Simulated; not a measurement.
Method: DFT PBE, scalar-relativistic, plane waves, PAW. Each cell gets a short relaxation within its symmetry: 420 eV, a coarse mesh through Γ, smearing of 0.15 eV, at most 16 steps to 0.08 eV/Å and 0.8 GPa. Magnetic atoms start with parallel moments. Energies are free energies per atom, good to about 0.1 eV/atom between metallic cells, end volumes are rough, and groups of ends are read at 0.1 Å.

Two unrelaxed guesses for Zn3CoN3:

A.

```yaml
crystal:
  lattice:
    - [4.51315, 0.00000, 0.00000]
    - [0.00000, 4.51315, 0.00000]
    - [0.00000, 0.00000, 4.51315]
  atoms:
    - { symbol: Zn, position: [0.00000, 0.00000, 0.50000] }
    - { symbol: Zn, position: [0.50000, 0.00000, 0.00000] }
    - { symbol: Zn, position: [0.00000, 0.50000, 0.00000] }
    - { symbol: Co, position: [0.50000, 0.50000, 0.50000] }
    - { symbol: N, position: [0.00000, 0.50000, 0.50000] }
    - { symbol: N, position: [0.50000, 0.00000, 0.50000] }
    - { symbol: N, position: [0.50000, 0.50000, 0.00000] }
```

B.

```yaml
crystal:
  lattice:
    - [3.66044, 0.00000, 0.00000]
    - [0.00000, 3.66044, 0.00000]
    - [0.00000, 0.00000, 6.23693]
  atoms:
    - { symbol: Zn, position: [0.50000, 0.50000, 0.68357] }
    - { symbol: Zn, position: [0.50000, 0.50000, 0.31643] }
    - { symbol: Zn, position: [0.00000, 0.00000, 0.50000] }
    - { symbol: Co, position: [0.50000, 0.50000, 0.00000] }
    - { symbol: N, position: [0.00000, 0.50000, 0.00000] }
    - { symbol: N, position: [0.50000, 0.00000, 0.00000] }
    - { symbol: N, position: [0.00000, 0.00000, 0.00000] }
```

Question: Does the order of the two change on relaxation?

Answer: As given, A is lower by 0.68 eV/atom. Relaxed, A is lower by 0.61 eV/atom, so the order holds. A goes from Pm-3m at 13.1 Å³/atom to Pm-3m at 10.7 Å³/atom and gains 0.18 eV/atom. B goes from P4/mmm at 11.9 Å³/atom to P4/mmm at 13.9 Å³/atom and gains 0.25 eV/atom. The closest pair in A goes from Co–N and Zn–N at 2.26 Å to Co–N and Zn–N at 2.11 Å. The closest pair in B goes from Co–N and N–N at 1.83 Å to Co–N and N–N at 1.82 Å. At the end: counting N atoms around Co and Zn (those within 1.25 times the shortest such distance or 1.15 times the sum of covalent radii; a plus sign parts nearer from farther groups; the shortest distance is added where it is long for a bond; a slash parts the counts of unlike sites), A has Zn 4, Co 6 and B has Zn 4+4 from 3.1 Å/2+8 from 3.7 Å, Co 4.

Other magnetic orders may lie lower.

Cost: of two of the runs behind this (PBE cell relaxation; inputs of 7 atoms), the shorter took 18 s of wall time and the longer 56 s, on one thread of Arm Neoverse V2. Launch command: `dft run input.yaml --threads 1 --pin off --max-ram 2560MiB --backend cpu --events-out ev --progress --plain --runs-dir out`. The hosts were shared with other jobs. The program was a development build.
